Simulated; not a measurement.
Put BeCd₂S₂ in P4mm (No. 99): Be on 1b; Cd on 2c; S on 1a and 1b.

Method: DFT PBE, scalar-relativistic, plane waves, PAW. Cutoff 420 eV, Γ-centred mesh, Gaussian smearing, no spin polarisation.

Energies over the elements count from the elements' standard structures at the same level, with no fitted energy shifts.

**Question.** Which cell and coordinates does it relax to?

**Answer.**

Space group P4mm (No. 99). a = 4.668 Å, b = 4.668 Å, c = 5.433 Å, α = 90.00°, β = 90.00°, γ = 90.00°
```tsv
atom	site	symmetry	x	y	z
Be	1b	4mm	0.5000	0.5000	0.9937
Cd	2c	2mm.	0.5000	0.0000	0.6658
S	1a	4mm	0.0000	0.0000	0.8797
S	1b	4mm	0.5000	0.5000	0.3556
```

Be is surrounded by 1 S at 1.97 Å and 4 Cd at 2.94 Å; around Cd lie 2 S at 2.61 Å, 2 S at 2.88 Å, 2 Be at 2.94 Å and 4 Cd at 3.30 Å; S on its first site is surrounded by 4 Cd at 2.61 Å; S on its second site is surrounded by 1 Be at 1.97 Å and 4 Cd at 2.88 Å. Another local minimum with the same sites may exist.

**Question.** Where does its energy lie, and is it a metal?

**Answer.** The energy over the elements is +0.07 eV/atom and the gap on the 8×8×8 mesh of the 5-atom cell is 0 eV (the bands overlap slightly). A positive value: parting into the elements would lower its energy.

The last run used Gaussian smearing of 0.10 eV. The zero gap may come from the functional, which often closes small gaps, or the cell may be a true semimetal. The reference form of S is held partly by dispersion forces, which this level lacks. A structure relaxed within its symmetry needn't be a true minimum. Another cell of BeCd2S2 relaxed alike, in P6_3/mmc, lies 256 meV/atom lower, so this cell isn't the stable form at this level.

Wall times, where recorded: PBE single point (5 atoms), 5.4 s; PBE cell relaxation (3 runs, 5 to 10 atoms), 74 s to 2.6 min each. They ran on one thread of Intel Xeon Platinum 8259CL (Skylake/Cascade Lake). Launch command: `dft run input.yaml --threads 1 --pin off --max-ram 2560MiB --backend cpu --events-out ev --progress --plain --runs-dir out`. This isn't a like-for-like benchmark. The hosts were shared with other jobs. The program was a development build.
